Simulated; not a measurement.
Level of theory: DFT PBE, scalar-relativistic, plane waves, PAW. Settings: cutoff 420 eV, Γ-centred meshes spaced at most about 0.3 Å⁻¹, and about 0.25 Å⁻¹ or finer for metals (2π included), Gaussian smearing. No spin polarisation.

These are static total energies at zero pressure.

Compare these two cells of HfSi5, each relaxed at this level.

A.

```xyz
6
Lattice="3.5606 0.0000 0.0000 -1.7803 3.0836 0.0000 0.0000 0.0000 9.5610" Properties=species:S:1:pos:R:3 pbc="T T T"
Hf    1.7803    1.0279    0.0000
Si    0.0000    0.0000    7.7256
Si    1.7803    1.0279    6.4972
Si    0.0000    0.0000    4.7805
Si    1.7803    1.0279    3.0639
Si    0.0000    0.0000    1.8354
```

B.

```xyz
6
Lattice="5.0118 0.0000 0.0000 -2.5059 4.3403 0.0000 0.0000 0.0000 4.2854" Properties=species:S:1:pos:R:3 pbc="T T T"
Hf    0.0000    0.0000    0.0000
Si    2.5059    0.0000    2.1427
Si    1.2529    2.1702    2.1427
Si   -1.2529    2.1702    2.1427
Si    0.0000    2.8935    0.0000
Si    2.5059    1.4468    0.0000
```

Question: Which would you expect to be lower, and how large is the difference?

Answer: A is lower, by 204 meV/atom. A has space group P-6m2 (No. 187), 17.5 Å³/atom and no gap on its mesh; B has the CaCu5 type, space group P6/mmm (No. 191), 15.5 Å³/atom and no gap. Counting Si atoms around Hf (those within 1.25 times the shortest such distance or 1.15 times the sum of covalent radii; a plus sign parts nearer from farther groups), A has Hf 6+2 and B has Hf 6+12. A holds Si–Si nets (shortest 2.39 Å); B holds Si–Si bonds in all directions (shortest 2.51 Å). The lower one is the more open, so pressure narrows the difference. Even the lower one lies +0.10 eV/atom against the reference forms of the elements (uncorrected), so neither is stable at this level. Both come from invented guesses.

These runs have no spin–orbit coupling, which can matter for Hf. Cells relaxed within their symmetry can be saddle points.

The preference for A by 204 meV/atom probably reflects silicon's tendency towards a few short, directional covalent bonds. In A, part of the silicon forms buckled honeycomb layers with contacts near the normal single-bond length. The CaCu5 type instead spreads silicon's valence electrons over many stretched contacts, an arrangement better suited to late transition metals than to a covalent element. B's denser packing and larger Hf environment evidently don't make up for this. Shorter Hf–Si contacts in A may also help through Hf d–Si p mixing, but total energies alone can't separate the two contributions.

A is itself a compromise: its middle silicon layer has only elongated Si–Si contacts, which suggests why Hf–Si bonding fails to repay the loss of the diamond network. Since hafnium disilicide is a well-known, strongly bound compound, decomposition into it and silicon should be more favourable still than separation into the elements. The ordering therefore says which of these two motifs suits silicon better, not what the ground-state structure is at this composition.
